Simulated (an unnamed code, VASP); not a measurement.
## Rb: VASP beside the unnamed code

```
CELL_PARAMETERS angstrom
3.21951 0.00000 0.00000
0.00000 3.21951 0.00000
0.00000 0.00000 3.21951
ATOMIC_POSITIONS crystal
Rb 0.00000 0.00000 0.00000
```

Alike in both runs: task relaxation of cell and atoms; functional PBE; k mesh 10 × 10 × 10; occupations fermi-dirac, width 0.08 eV; no spin polarisation.

|  | VASP | unnamed code |
| --- | --- | --- |
| version | VASP 6.6.1 | unnamed code |
| potentials or method | VASP PAW PBE potentials, release 64 (Rb_sv) | PAW with the unnamed code's default frozen-core files, scalar-relativistic |
| plane-wave cutoff (eV) | 600 | 420 |
| valence electrons in the cell | 9 | 9 |

|  | VASP | unnamed code | unnamed code less VASP |
| --- | --- | --- | --- |
| relaxed volume (Å³/atom) | 96.89 | 98.91 | +2.016 |
| relaxed cell length with the largest relative difference (Å) | 4.593 | 4.625 | +0.0316 |
| energy change over the relaxation (meV/atom) | -1265 | -1265 | +0.1 |

Caveats: the volume moved by over 15 % (VASP).
